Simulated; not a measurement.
# armchair SiC nanoribbon (N = 6, H edges): bands under strain

Wanted: the relaxed geometry and the bands of the armchair SiC nanoribbon (N = 6, H edges).

Main program and level: unnamed code; DFT PBE, plane waves, PAW; relaxation of a wire's period, in the first sound run; inputs show where later runs differ.

## (1) Starting point

The cell holds 16 atoms: 6 Si, 6 C and 4 H. Cell: a = 17.210 Å, b = 7.000 Å, c = 5.370 Å, α = 90.0°, β = 90.0°, γ = 90.0°. Vacuum lies along a and b. The structure's axis is c.

## (2) Relaxing the period

Band widths follow the bond lengths, so the wire is relaxed first. The atoms and the third cell vector are free; the box across stays fixed as vacuum. A Fermi-Dirac smearing is set since the result may be a metal. The pressure printed is a third of the stress's trace over the whole box, vacuum included; only the stress along the axis is relaxed.

The input, input.yaml:

```yaml
crystal:
  lattice:
    - [17.21, 0.0, 0.0]
    - [0.0, 7.0, 0.0]
    - [0.0, 0.0, 5.37]
  atoms:
    - { symbol: Si, position: [0.274826036, 0.5, 0.0] }
    - { symbol: Si, position: [0.454975422, 0.5, 0.0] }
    - { symbol: Si, position: [0.635124809, 0.5, 0.0] }
    - { symbol: C, position: [0.274826036, 0.5, 0.333333333] }
    - { symbol: C, position: [0.454975422, 0.5, 0.333333333] }
    - { symbol: C, position: [0.635124809, 0.5, 0.333333333] }
    - { symbol: H, position: [0.796655404, 0.5, 0.367783985] }
    - { symbol: H, position: [0.220982504, 0.5, 0.432960894] }
    - { symbol: Si, position: [0.364900729, 0.5, 0.5] }
    - { symbol: Si, position: [0.545050116, 0.5, 0.5] }
    - { symbol: Si, position: [0.725199502, 0.5, 0.5] }
    - { symbol: C, position: [0.364900729, 0.5, 0.833333333] }
    - { symbol: C, position: [0.545050116, 0.5, 0.833333333] }
    - { symbol: C, position: [0.725199502, 0.5, 0.833333333] }
    - { symbol: H, position: [0.203370134, 0.5, 0.867783985] }
    - { symbol: H, position: [0.779043034, 0.5, 0.932960894] }
kpoints:
  mp_grid: { grid: [1, 1, 15] }
scf:
  occupations: { method: fermi_dirac, width: 0.05 }
hamiltonian:
  xc: pbe
relax:
  cell: { fix: [a, b, alpha, beta, gamma] }
  max_steps: 45
  f_tol: 0.03
```

On the command line:

```sh
$ dft run input.yaml --threads 4 --pin off --max-ram 16384MiB --backend cpu --events-out ev --progress --plain --runs-dir out
```

Numbers of over 12 decimals in the logs are rounded to 6 here.

What it wrote:

```text
Engine: dft, aarch64-unknown-linux-gnu
Pseudopotentials: kind: paw
Pseudopotential: Si, paw, valence charge 4, recommended cutoff 420 eV (normal), Si.paw
Pseudopotential: C, paw, valence charge 4, recommended cutoff 420 eV (normal), C.paw
Pseudopotential: H, paw, valence charge 1, recommended cutoff 420 eV (normal), H.paw
Functional definition: PBE
  parameter kappa = 0.804
  parameter beta = 0.066725
  exchange = pbe_x(kappa = kappa, mu = beta*pi^2/3)
  correlation = pbe_c(beta = beta)
Crystal: 16 atoms, lattice volume = 646.924 Å³
Basis set: ecut = 420 eV, 12619 PW (Γ), exchange–correlation on 240×96×72 points (8 copies of the dense FFT grid, shifted against one another)
Bands: 42, of which v1, the nominal top of the filled ones, is band 26 counted from 1 (25 counted from 0)
Symmetry: 4 space group operations
Space group: Pmc21 (ITA 26), of the structure as read, at distance tolerance 8.6e-5 Å
k-points: 8 of 15 (time reversal used)
Non-local potential: Si, projectors of the file, l = 0: 2, l = 1: 2, l = 2: 2
Non-local potential: C, projectors of the file, l = 0: 2, l = 1: 2, l = 2: 1
Non-local potential: H, projectors of the file, l = 0: 2, l = 1: 1
PAW form: soft (Blöchl's): semilocal exchange-correlation on the pseudo side does not see the compensation charge
PAW one-centre angular grid: Si, 110 points (default); XC on 64 Gauss nodes
PAW one-centre angular grid: C, 110 points (default); XC on 64 Gauss nodes
PAW one-centre angular grid: H, 110 points (default); XC on 64 Gauss nodes
Initial density: superposition of atomic densities (neutral atoms: chi_scale 0, normalization atom), corrected by the library's trained network
Initial wavefunctions: pseudopotential atomic-orbital guess
Functional: x = pbe(κ = 0.804, μ = 0.219515), c = pbe(β = 0.066725)
SCF iter   1: F=—  HF=-5379.126342 eV  |F-HF|=—  |Δ(HF+E_count)|=         —  Δρ=1.89e-3  dr2=3.52e-2  ethr=1.77e-3  ⟨swp⟩=9.5  Hψ=2138  notcnv=0  defer=12
preconditioner: auto → Resta (q_TF=auto, 1.792 Å⁻¹)  ε∞=2.1  [insulator: Δε(μ)=2.287 eV  Ē_g=10.099 eV  σ=0.050 eV  W_gap=1.00  n_scr=60 (ndim 8)  ℏωp=10.5 eV  f_vac=0.570  D(μ)=0.00/eV (n_scr^D=0)  ε∞_Penn≈2.1  vacuum switching on, ρ_ref=7.4e-3 e/Å³]
SCF iter   2: F=—  HF=-5379.136215 eV  |F-HF|=—  |Δ(HF+E_count)|=   9.87e-3  Δρ=9.86e-4  dr2=8.12e-3  ethr=6.76e-5  ⟨swp⟩=2.6  Hψ=619  notcnv=0  defer=65
SCF iter   3: F=—  HF=-5379.141910 eV  |F-HF|=—  |Δ(HF+E_count)|=   5.70e-3  Δρ=4.80e-4  dr2=2.35e-3  ethr=1.56e-5  ⟨swp⟩=2.1  Hψ=525  notcnv=0  defer=65
SCF iter   4: F=—  HF=-5379.142059 eV  |F-HF|=—  |Δ(HF+E_count)|=   1.49e-4  Δρ=1.42e-4  dr2=2.64e-4  ethr=4.52e-6  ⟨swp⟩=2.4  Hψ=515  notcnv=0  defer=65
SCF iter   5: F=—  HF=-5379.142023 eV  |F-HF|=—  |Δ(HF+E_count)|=   3.63e-5  Δρ=5.24e-5  dr2=2.00e-5  ethr=5.08e-7  ⟨swp⟩=2.1  Hψ=398  notcnv=0  defer=65
SCF iter   6: F=—  HF=-5379.142623 eV  |F-HF|=—  |Δ(HF+E_count)|=   6.00e-4  Δρ=1.72e-5  dr2=2.99e-6  ethr=3.85e-8  ⟨swp⟩=2.1  Hψ=534  notcnv=0  defer=66
SCF iter   7: F=—  HF=-5379.142625 eV  |F-HF|=—  |Δ(HF+E_count)|=   1.62e-6  Δρ=6.69e-6  dr2=3.75e-7  ethr=5.75e-9  ⟨swp⟩=2.0  Hψ=443  notcnv=0  defer=66
SCF iter   8: F=-5379.142625 eV  HF=-5379.142625 eV  |F-HF|=2.39e-8  |Δ(HF+E_count)|=   1.40e-7  Δρ=1.87e-6  dr2=1.61e-8  ethr=1.92e-10  ⟨swp⟩=5.0  Hψ=1126  notcnv=0
SCF 1 converged in 8 iterations: F = -5379.142625 eV  dr2 = 1.61e-8
  greatest PAW one-centre occupation: 0.652 electrons in one spin orbital (limit 2), on the C atom at site 13 (counted from 0), in its partial waves of l = 0
relax step   1: F+E_penalty+E_count = -5379.14262473 eV  Δ(F+E_penalty+E_count) = +0.000e0 eV  max|allowed force component| = 1.891e0 eV/Å  Δτ_max = 0.0000 Å  P = +0.106 GPa  Ω = 646.924 Å³  fix = [a, b, alpha, beta, gamma]  reactions: a +0.342, b +0.308 GPa  (8 SCF iters, dr2 threshold 1.00e-7 eV, accepted)
Crystal: 16 atoms, lattice volume = 649.321 Å³
Basis set: ecut = 420 eV, 12653 PW (Γ), exchange–correlation on 240×96×72 points (8 copies of the dense FFT grid, shifted against one another)
Initial density: handed on by an earlier stage of this run
Initial wavefunctions: those handed on with the density
iter 1 solved again at ethr=4.98e-5 eV; its pass at ethr=3.10e-3 eV (dr2=2.59e-2 eV) is discarded
SCF iter   1: F=—  HF=-5379.320847 eV  |F-HF|=—  |Δ(HF+E_count)|=         —  Δρ=2.45e-3  dr2=2.61e-2  ethr=4.98e-5  ⟨swp⟩=3.2  Hψ=1703  notcnv=0
preconditioner: auto → Resta (q_TF=auto, 1.791 Å⁻¹)  ε∞=2.1  [insulator: Δε(μ)=2.339 eV  Ē_g=10.083 eV  σ=0.050 eV  W_gap=1.00  n_scr=60 (ndim 8)  ℏωp=10.5 eV  f_vac=0.574  D(μ)=0.00/eV (n_scr^D=0)  ε∞_Penn≈2.1  vacuum switching on, ρ_ref=7.4e-3 e/Å³]
SCF iter   2: F=—  HF=-5379.315917 eV  |F-HF|=—  |Δ(HF+E_count)|=   4.93e-3  Δρ=1.12e-3  dr2=5.15e-3  ethr=4.98e-5  ⟨swp⟩=2.9  Hψ=534  notcnv=0
SCF iter   3: F=—  HF=-5379.315516 eV  |F-HF|=—  |Δ(HF+E_count)|=   4.00e-4  Δρ=3.74e-4  dr2=1.15e-3  ethr=9.90e-6  ⟨swp⟩=2.1  Hψ=462  notcnv=0
SCF iter   4: F=—  HF=-5379.315926 eV  |F-HF|=—  |Δ(HF+E_count)|=   4.10e-4  Δρ=1.02e-4  dr2=1.06e-4  ethr=2.21e-6  ⟨swp⟩=2.0  Hψ=518  notcnv=0
SCF iter   5: F=—  HF=-5379.315919 eV  |F-HF|=—  |Δ(HF+E_count)|=   6.88e-6  Δρ=2.80e-5  dr2=5.21e-6  ethr=2.04e-7  ⟨swp⟩=2.2  Hψ=473  notcnv=0
SCF iter   6: F=-5379.315921 eV  HF=-5379.315921 eV  |F-HF|=1.15e-7  |Δ(HF+E_count)|=   1.53e-6  Δρ=1.09e-5  dr2=7.64e-7  ethr=3.08e-9  ⟨swp⟩=5.0  Hψ=1112  notcnv=0
SCF 2 converged in 6 iterations: F = -5379.315921 eV  dr2 = 7.64e-7
relax step   2: F+E_penalty+E_count = -5379.31592082 eV  Δ(F+E_penalty+E_count) = -1.733e-1 eV  max|allowed force component| = 7.783e-1 eV/Å  Δτ_max = 0.0501 Å  P = +0.030 GPa  Ω = 649.321 Å³  energy of the carried Pulay correction = -9.828e-4 eV  fix = [a, b, alpha, beta, gamma]  reactions: a +0.119, b +0.300 GPa  (6 SCF iters, dr2 threshold 1.60e-6 eV, accepted)
Crystal: 16 atoms, lattice volume = 649.628 Å³
Basis set: ecut = 420 eV, 12661 PW (Γ), exchange–correlation on 240×96×72 points (8 copies of the dense FFT grid, shifted against one another)
iter 1 solved again at ethr=2.88e-5 eV; its pass at ethr=3.10e-3 eV (dr2=1.50e-2 eV) is discarded
SCF iter   1: F=—  HF=-5379.351064 eV  |F-HF|=—  |Δ(HF+E_count)|=         —  Δρ=1.68e-3  dr2=1.51e-2  ethr=2.88e-5  ⟨swp⟩=3.0  Hψ=1455  notcnv=0
preconditioner: auto → Resta (q_TF=auto, 1.791 Å⁻¹)  ε∞=2.1  [insulator: Δε(μ)=2.391 eV  Ē_g=10.110 eV  σ=0.050 eV  W_gap=1.00  n_scr=60 (ndim 8)  ℏωp=10.5 eV  f_vac=0.573  D(μ)=0.00/eV (n_scr^D=0)  ε∞_Penn≈2.1  vacuum switching on, ρ_ref=7.4e-3 e/Å³]
SCF iter   2: F=—  HF=-5379.347959 eV  |F-HF|=—  |Δ(HF+E_count)|=   3.11e-3  Δρ=6.85e-4  dr2=2.43e-3  ethr=2.88e-5  ⟨swp⟩=2.0  Hψ=467  notcnv=0
SCF iter   3: F=—  HF=-5379.347739 eV  |F-HF|=—  |Δ(HF+E_count)|=   2.20e-4  Δρ=3.44e-4  dr2=6.57e-4  ethr=4.66e-6  ⟨swp⟩=2.0  Hψ=504  notcnv=0
SCF iter   4: F=—  HF=-5379.348266 eV  |F-HF|=—  |Δ(HF+E_count)|=   5.28e-4  Δρ=8.89e-5  dr2=4.63e-5  ethr=1.26e-6  ⟨swp⟩=2.1  Hψ=479  notcnv=0
SCF iter   5: F=—  HF=-5379.348270 eV  |F-HF|=—  |Δ(HF+E_count)|=   3.90e-6  Δρ=2.31e-5  dr2=4.29e-6  ethr=8.91e-8  ⟨swp⟩=2.5  Hψ=543  notcnv=0
SCF iter   6: F=-5379.348270 eV  HF=-5379.348270 eV  |F-HF|=1.26e-7  |Δ(HF+E_count)|=   1.08e-7  Δρ=7.66e-6  dr2=3.16e-7  ethr=3.08e-9  ⟨swp⟩=5.0  Hψ=1106  notcnv=0
SCF 3 converged in 6 iterations: F = -5379.348270 eV  dr2 = 3.16e-7
  greatest PAW one-centre occupation: 0.654 electrons in one spin orbital (limit 2), on the C atom at site 13 (counted from 0), in its partial waves of l = 0
relax step   3: F+E_penalty+E_count = -5379.34827038 eV  Δ(F+E_penalty+E_count) = -3.235e-2 eV  max|allowed force component| = 6.489e-2 eV/Å  Δτ_max = 0.0268 Å  P = +0.129 GPa  Ω = 649.628 Å³  energy of the carried Pulay correction = -1.109e-3 eV  fix = [a, b, alpha, beta, gamma]  reactions: a +0.034, b +0.296 GPa  (6 SCF iters, dr2 threshold 1.60e-6 eV, accepted)
[...]
relax step   4: F+E_penalty+E_count = -5379.34870735 eV  Δ(F+E_penalty+E_count) = -4.370e-4 eV  max|allowed force component| = 6.264e-3 eV/Å  Δτ_max = 0.0038 Å  P = +0.100 GPa  Ω = 649.716 Å³  energy of the carried Pulay correction = -1.145e-3 eV  fix = [a, b, alpha, beta, gamma]  reactions: a +0.005, b +0.296 GPa  (5 SCF iters, dr2 threshold 2.63e-7 eV, accepted)
Basis set: ecut = 420 eV, 12669 PW (Γ), exchange–correlation on 240×96×80 points (8 copies of the dense FFT grid, shifted against one another)
Initial wavefunctions: pseudopotential atomic-orbital guess (no wavefunctions were taken with the density)
iter 1 solved again at ethr=1.51e-6 eV; its pass at ethr=3.10e-3 eV (dr2=7.84e-4 eV) is discarded
SCF iter   1: F=—  HF=-5379.349213 eV  |F-HF|=—  |Δ(HF+E_count)|=         —  Δρ=2.39e-5  dr2=2.57e-7  ethr=1.51e-6  ⟨swp⟩=3.9  Hψ=2977  notcnv=0
eigensolver tolerance schedule: the retry pair's looser diagonalisation over-reported the residual by 3051.12 of it (diagonalisation noise at an unbounded share of the residual, at the tolerance the schedule requests for it); recorded, not acted on — ethr = c·dr2/N_el stays at c = 1.0e-1
preconditioner: auto → Resta (q_TF=auto, 1.791 Å⁻¹)  ε∞=2.1  [insulator: Δε(μ)=2.380 eV  Ē_g=10.105 eV  σ=0.050 eV  W_gap=1.00  n_scr=60 (ndim 8)  ℏωp=10.5 eV  f_vac=0.573  D(μ)=0.00/eV (n_scr^D=0)  ε∞_Penn≈2.1  vacuum switching on, ρ_ref=7.4e-3 e/Å³]
SCF iter   2: F=—  HF=-5379.349610 eV  |F-HF|=—  |Δ(HF+E_count)|=   3.97e-4  Δρ=1.21e-5  dr2=6.99e-8  ethr=4.94e-10  ⟨swp⟩=3.4  Hψ=769  notcnv=0
SCF iter   3: F=—  HF=-5379.349732 eV  |F-HF|=—  |Δ(HF+E_count)|=   1.23e-4  Δρ=5.46e-6  dr2=1.38e-8  ethr=1.34e-10  ⟨swp⟩=2.0  Hψ=544  notcnv=0
SCF iter   4: F=—  HF=-5379.349777 eV  |F-HF|=—  |Δ(HF+E_count)|=   4.41e-5  Δρ=6.08e-7  dr2=2.95e-9  ethr=2.65e-11  ⟨swp⟩=3.1  Hψ=630  notcnv=0
SCF iter   5: F=—  HF=-5379.349777 eV  |F-HF|=—  |Δ(HF+E_count)|=   5.65e-7  Δρ=1.76e-7  dr2=3.56e-10  ethr=5.67e-12  ⟨swp⟩=2.0  Hψ=544  notcnv=0
SCF iter   6: F=-5379.349777 eV  HF=-5379.349777 eV  |F-HF|=4.45e-9  |Δ(HF+E_count)|=   3.66e-9  Δρ=7.61e-8  dr2=4.99e-11  ethr=1.00e-12  ⟨swp⟩=5.0  Hψ=1111  notcnv=0
SCF 5 converged in 6 iterations: F = -5379.349777 eV  dr2 = 4.99e-11
relax step   5: F+E_penalty+E_count = -5379.34977710 eV  Δ(F+E_penalty+E_count) = -1.070e-3 eV  max|allowed force component| = 6.420e-3 eV/Å  Δτ_max = 0.0000 Å  P = +0.101 GPa  Ω = 649.716 Å³  fix = [a, b, alpha, beta, gamma]  reactions: a +0.004, b +0.297 GPa  stress off target by 1.59e-3 GPa on what of the cell is left free  SCF on the basis re-selected at this cell (its energy is not comparable with the rows above)  (6 SCF iters)
basis re-selected at this cell: Δ(F+E_penalty+E_count) = -1.070e-3 eV, ΔP = +0.001 GPa vs the last step (what re-selecting the basis moved, of the pressure what is left beyond the Pulay correction that the steps carried, after the strain that the cell walked since its last selection, with what the two solves' SCF thresholds leave and, on support functions, any second-order correction that the steps lacked; it is no measure of the basis error at this ecutwfc). The dense FFT grid was sized anew with the basis: this SCF ran on 120×48×40 points, the steps before it on 120×48×36, so part of this shift can come from that change (see relax.cell in the input reference). [rest of the remark cut]
SCF converged after 6 iterations
Free energy (F): -5379.349777 eV
Harris-Foulkes:  -5379.349777 eV  (|F-HF|=4.45e-9)
Internal energy: -5379.349777 eV  (E = F + TS)
E sigma→0 (E₀):  -5379.349777 eV
Fermi energy:    -0.831508 eV
--- Per-component energies (eV) ---
  E_band       = -394.475357
  E_kinetic    = 840.178398
  E_local      = -6535.011360  (includes V_loc(G=0)·N_el)
  E_nonlocal   = 323.581445
  E_hartree    = 2858.060628
  E_xc         = -654.300738
  E_vxc        = -681.728836  (∫ρ·V_xc dr)
  E_paw        = -3674.554599  (= ΣΔE_a)
  E_vpaw       = -57.611321  (= ΣTr[D̂ρ^β])
  E_aug_tail   = -0.005065  (compensation charges beyond the density's cutoff)
  E_ewald      = 1462.701513
  E_smearing   = -0.000000  (= −TS)
  E_closure    = -0.000000  (closes the sum)
  Σ components = -5379.349777   (vs F -5379.349777, Δ=0.00e0)
--- Forces (eV/Å), atoms counted from 1 ---
  atom   1  Si     0.00072573     0.00000000     0.00093680
  atom   2  Si     0.00567937    -0.00000000    -0.00134440
  atom   3  Si     0.00078932    -0.00000000    -0.00549796
  atom   4  C      0.00327763    -0.00000000     0.00622457
  atom   5  C      0.00102804     0.00000000    -0.00030071
  atom   6  C      0.00011240     0.00000000     0.00638380
  atom   7  H      0.00225420    -0.00000000     0.00001945
  atom   8  H     -0.00310870    -0.00000000    -0.00641946
  atom   9  Si    -0.00078932    -0.00000000    -0.00549796
  atom  10  Si    -0.00567937     0.00000000    -0.00134440
  atom  11  Si    -0.00072573     0.00000000     0.00093680
  atom  12  C     -0.00011240     0.00000000     0.00638380
  atom  13  C     -0.00102804    -0.00000000    -0.00030071
  atom  14  C     -0.00327763     0.00000000     0.00622457
  atom  15  H     -0.00225420    -0.00000000     0.00001945
  atom  16  H      0.00310870     0.00000000    -0.00641946
  max |Σ_I F_I| component: 4.16e-6 eV/Å
--- Stress (GPa, compression-positive) ---
        0.003934      -0.000000      -0.000000
       -0.000000       0.297372       0.000000
       -0.000000       0.000000       0.001587
  P = ⅓ Tr σ = 0.1010 GPa (1.010 kbar)
--- Relaxed structure (4 steps of the walk, 4 accepted, 1 SCFs on fresh bases) ---
  F+E_penalty+E_count = -5379.34977710 eV   max|allowed force component| = 6.420e-3 eV/Å   (the final SCF, on the basis selected at the relaxed cell)
  cell:  # Å, volume = 649.7163 Å³
    - [17.21, 0.0, 0.0]
    - [0.0, 7.0, 0.0]
    - [0.0, 0.0, 5.393180]
  atoms:
    - { symbol: Si, position: [0.278579, 0.500000, 0.00778389] }
    - { symbol: Si, position: [0.455742, 0.500000, 0.000583018] }
    - { symbol: Si, position: [0.635547, 0.500000, -6.157728206162542e-5] }
    - { symbol: C, position: [0.275916, 0.500000, 0.331158] }
    - { symbol: C, position: [0.454493, 0.500000, 0.332752] }
    - { symbol: C, position: [0.634086, 0.500000, 0.332547] }
    - { symbol: H, position: [0.796520, 0.500000, 0.369552] }
    - { symbol: H, position: [0.220014, 0.500000, 0.426431] }
    - { symbol: Si, position: [0.364479, 0.500000, 0.499938] }
    - { symbol: Si, position: [0.544284, 0.500000, 0.500583] }
    - { symbol: Si, position: [0.721446, 0.500000, 0.507784] }
    - { symbol: C, position: [0.365940, 0.500000, 0.832547] }
    - { symbol: C, position: [0.545533, 0.500000, 0.832752] }
    - { symbol: C, position: [0.724109, 0.500000, 0.831158] }
    - { symbol: H, position: [0.203506, 0.500000, 0.869552] }
    - { symbol: H, position: [0.780011, 0.500000, 0.926431] }
```

Wall time 19 s (4 threads of Arm Neoverse V2, shared host); peak memory 0.97 GiB.

The steps of the relaxation:

```
step  energy less that of the first step (eV)  largest force component (eV/Å)  pressure (GPa)  volume (Å³)
   1                                   0.0000                          1.8909            0.11       646.92
   2                                  -0.1733                          0.7783            0.03       649.32
   3                                  -0.2056                          0.0649            0.13       649.63
   4                                  -0.2061                          0.0063            0.10       649.72
  5*                                  -0.2072                          0.0064            0.10       649.72
```

Relaxation steps marked * repeat the geometry before them on a plane-wave basis chosen anew for their cell, so energy and pressure can jump there.

The run keeps the 4 symmetry operations that it works with, so distortions that break them were not tested.

```
cell as run  before  after  change
      c (Å)   5.370  5.393  +0.4 %
```

The atoms that moved most (Å, along periodic axes as changes of fractional coordinates times the final cell, across vacuum about the mean position):

```
atom      dx     dy      dz  length
Si11  -0.065  0.000   0.042   0.077
 Si1   0.065  0.000   0.042   0.077
 H16   0.017  0.000  -0.035   0.039
  H8  -0.017  0.000  -0.035   0.039
  C4   0.019  0.000  -0.012   0.022
 C14  -0.019  0.000  -0.012   0.022
  C6  -0.018  0.000  -0.004   0.018
 C12   0.018  0.000  -0.004   0.018
```

This step gave:

- cell length along the wire: 5.393 Å

The cell's length comes to 5.393 Å with spin left out.

[end of part 1 of 3]

[Logs are printed without paths, hosts, clocks, repeated set-up lines and the standing remarks that a program may print on its own settings, such as how far it seeks lower states.]

[Hosts, paths, dates, database ids (printed as entryN), source tags and the programs' standing remarks are cut or masked in the printed files.]
